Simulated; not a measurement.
An input:

```yaml
crystal:
  lattice:
    - [5.3126896192, 0.0, 0.0]
    - [-2.6563448096, 4.6009241727, 0.0]
    - [0.0, 0.0, 17.3512442963]
  atoms:
    - { symbol: Cs, position: [0.0, 0.0, 0.0] }
    - { symbol: Cs, position: [0.0, 0.0, 0.5] }
    - { symbol: Cs, position: [0.3333333333, 0.6666666667, 0.25] }
    - { symbol: Cs, position: [0.6666666667, 0.3333333333, 0.75] }
hamiltonian:
  xc: pbesol
  pseudopotentials:
    kind: paw
    paw:
      Cs: "pseudopotentials/Cs.paw"
basis:
  ecutwfc: 420
  fft_grid_basis: typed
kpoints:
  mp_grid: { grid: [8, 8, 2], shift: [0, 0, 0] }
magnetization:
  spin_polarized: false
scf:
  occupations: { method: fermi_dirac, width: 0.1 }
  lower_state_search: "off"
output:
  stress: true
```

Terminal output

```
Warning: the record states the generating functional pbe (its physics header spells it `PBE`), which answers neither for hamiltonian.xc's functional nor for the pbesol family's — results may be inconsistent (PPs are generated against a specific XC)
Engine: dft, x86_64-unknown-linux-gnu
Pseudopotentials: kind: paw
Pseudopotential: Cs, paw, valence charge 9, recommended cutoff 420 eV (normal) 
Functional definition: PBEsol
  exchange = pbesol_x
  correlation = pbesol_c
Crystal: 4 atoms, lattice volume = 424.121 Å³
Basis set: ecut = 420 eV, 8259 PW (Γ)
Bands: 22, of which v1, the nominal top of the filled ones, is band 18 counted from 1 (17 counted from 0)
Symmetry: 24 space group operations
Space group: P63/mmc (ITA 194), of the structure as read, at distance tolerance 7.5e-5 Å
k-points: 20 of 128
Non-local potential: Cs, projectors of the file, l = 0: 3, l = 1: 2, l = 2: 2, l = 3: 2
PAW form: soft (Blöchl's): semilocal exchange-correlation on the pseudo side does not see the compensation charge
PAW frozen core: Cs, regenerated for the run's functional, and the local potential with it (the file was generated under x = pbe(κ = 0.804, μ = 0.2195149727645171), c = pbe(β = 0.06672455060314922))
PAW one-centre angular grid: Cs, 194 points (default); XC on 64 Gauss nodes
Initial density: superposition of atomic densities (neutral atoms: chi_scale 0, normalization atom), corrected by the library's trained network
Initial wavefunctions: pseudopotential atomic-orbital guess
Functional: x = pbesol(κ = 0.804, μ = 0.12345679012345678), c = pbesol(β = 0.046)
SCF iter   1: F=—  HF=-22343.256374 eV  |F-HF|=—  |Δ(HF+E_count)|=         —  Δρ=4.86e-4  dr2=7.14e-4  ethr=1.77e-3  ⟨swp⟩=6.5  Hψ=2130  notcnv=0
SCF iter   2: F=—  HF=-22343.256859 eV  |F-HF|=—  |Δ(HF+E_count)|=   4.85e-4  Δρ=3.16e-4  dr2=2.75e-4  ethr=1.98e-6  ⟨swp⟩=3.1  Hψ=1091  notcnv=0
SCF iter   3: F=—  HF=-22343.257196 eV  |F-HF|=—  |Δ(HF+E_count)|=   3.37e-4  Δρ=6.75e-5  dr2=3.71e-5  ethr=7.65e-7  ⟨swp⟩=2.1  Hψ=810  notcnv=0
SCF iter   4: F=—  HF=-22343.257251 eV  |F-HF|=—  |Δ(HF+E_count)|=   5.54e-5  Δρ=3.17e-5  dr2=1.46e-5  ethr=1.03e-7  ⟨swp⟩=1.9  Hψ=672  notcnv=0
SCF iter   5: F=—  HF=-22343.257254 eV  |F-HF|=—  |Δ(HF+E_count)|=   2.64e-6  Δρ=1.01e-5  dr2=1.10e-6  ethr=4.05e-8  ⟨swp⟩=2.6  Hψ=753  notcnv=0
SCF iter   6: F=—  HF=-22343.257254 eV  |F-HF|=—  |Δ(HF+E_count)|=   3.97e-7  Δρ=3.30e-6  dr2=1.24e-7  ethr=3.06e-9  ⟨swp⟩=2.6  Hψ=769  notcnv=0
SCF iter   7: F=-22343.257254 eV  HF=-22343.257254 eV  |F-HF|=1.16e-8  |Δ(HF+E_count)|=   1.54e-8  Δρ=2.13e-6  dr2=3.32e-8  ethr=2.78e-10  ⟨swp⟩=4.2  Hψ=1629  notcnv=0
SCF 1 converged in 7 iterations: F = -22343.257254 eV  dr2 = 3.32e-8
SCF converged after 7 iterations
Free energy (F): -22343.257254 eV
Harris-Foulkes:  -22343.257254 eV  (|F-HF|=1.16e-8)
Internal energy: -22343.091580 eV  (E = F + TS)
E sigma→0 (E₀):  -22343.174417 eV
Entropy (-TS):   -0.165674 eV (-41.418 meV/atom)
Fermi energy:    2.487990 eV
--- Per-component energies (eV) ---
  E_band       = -356.418577
  E_kinetic    = 564.176612
  E_local      = -1518.670516  (includes V_loc(G=0)·N_el)
  E_nonlocal   = 125.238133
  E_hartree    = 528.804652
  E_xc         = -685.385027
  E_vxc        = -497.346965  (∫ρ·V_xc dr)
  E_paw        = -19934.341935  (= ΣΔE_a)
  E_vpaw       = -87.427788  (= ΣTr[D̂ρ^β])
  E_aug_tail   = -0.000005  (compensation charges beyond the density's cutoff)
  E_ewald      = -1423.490134
  E_core_change = 0.576640  (= ΣΔE_core)
  E_smearing   = -0.165674  (= −TS)
  E_closure    = 0.000000  (closes the sum)
  Σ components = -22343.257254   (vs F -22343.257254, Δ=0.00e0)
--- Stress (GPa, compression-positive) ---
        0.067024       0.000000       0.000000
        0.000000       0.067024       0.000000
        0.000000       0.000000       0.053136
  P = ⅓ Tr σ = 0.0624 GPa (0.624 kbar)
```

Time and hardware: the PBEsol equation of state behind this (4 atoms in its input) took 7.1 s on 2 threads of Intel Xeon Platinum 8375C (Ice Lake). The host was shared with other jobs. The program was a development build.
